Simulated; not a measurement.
# Zincblende alloy of AlP and GaP (2 of 32 Al sites exchanged), 64 atoms

PAW, plane waves. PBEsol relaxation of volume and atoms (shape held) at the single k point (¼, ¼, ¼) without its symmetry partners; single points on the relaxed atoms at the Γ point alone, onto which points of the small cell's zone fold. Arrangement: random. No spin–orbit coupling unless named.

Relaxed structure:

```
Al P Ga
1.0
    10.93823    0.00000    0.00000
     0.00000   10.93823    0.00000
     0.00000    0.00000   10.93823
Al P Ga
30 32 2
Cartesian
  10.9368 10.9357 0.0002
  10.9372 0.0026 5.4685
  10.9366 5.4704 0.0031
  0.0006 5.4721 5.4632
  5.4682 0.0027 10.9371
  5.4691 0.0014 5.4672
  5.4653 5.4687 10.9370
  5.4665 5.4718 5.4676
  2.7318 2.7390 0.0005
  2.7333 2.7390 5.4639
  2.7319 8.2033 0.0006
  2.7332 8.2065 5.4664
  8.2017 2.7353 10.9343
  8.2026 2.7365 5.4675
  8.2042 8.2017 10.9378
  8.2041 8.2054 5.4644
  2.7335 0.0030 2.7318
  2.7329 0.0035 8.2030
  2.7342 5.4738 8.2002
  8.2069 0.0016 2.7329
  8.2043 0.0022 8.2015
  8.2050 5.4733 2.7306
  8.2034 5.4709 8.2012
  0.0003 2.7394 2.7303
  10.9371 2.7391 8.2057
  10.9380 8.2056 8.2015
  5.4686 2.7406 2.7326
  5.4679 2.7370 8.2006
  5.4686 8.2055 2.7310
  5.4699 8.2066 8.2046
  1.3661 1.3693 1.3656
  1.3673 1.3734 6.8356
  1.3641 6.8396 1.3713
  1.3669 6.8402 6.8329
  6.8365 1.3705 1.3671
  6.8366 1.3694 6.8356
  6.8347 6.8372 1.3654
  6.8367 6.8411 6.8355
  4.0952 4.1088 1.3702
  4.1003 4.1047 6.8345
  4.1009 9.5734 1.3663
  4.1027 9.5751 6.8371
  9.5686 4.1034 1.3660
  9.5724 4.1051 6.8338
  9.5737 9.5666 1.3694
  9.5708 9.5732 6.8350
  4.1032 1.3707 4.1011
  4.1020 1.3726 9.5720
  4.1019 6.8412 4.1008
  4.1013 6.8391 9.5714
  9.5725 1.3719 4.1011
  9.5721 1.3685 9.5725
  9.5731 6.8416 4.0970
  9.5733 6.8385 9.5711
  1.3697 4.1079 4.0952
  1.3691 4.1088 9.5719
  1.3676 9.5757 4.1013
  1.3674 9.5722 9.5709
  6.8381 4.1080 4.1029
  6.8349 4.1038 9.5691
  6.8373 9.5745 4.1002
  6.8393 9.5753 9.5732
  2.7335 5.4795 2.7343
  0.0044 8.2080 2.7364
```

(1) What are the mean bond lengths by pair (pairs within 1.2 times the sum of covalent radii, less contacts 15 % beyond the pair's median; cation–cation pairs of compounds aside; long ionic contacts are cut short by that bound)?

(2) What gap lies between the top filled and the lowest empty level in the single points?

## Answers

(1) Al–P 2.368 ± 0.001 Å (standard deviation, 120 bonds); Ga–P 2.364 ± 0.001 Å (standard deviation, 8 bonds).

(2) HSE06 2.27 eV (2.1 min on 7 threads of Neoverse-V2). An indirect band minimum needn't fold onto Γ of this cell; where it doesn't, these gaps are too wide.
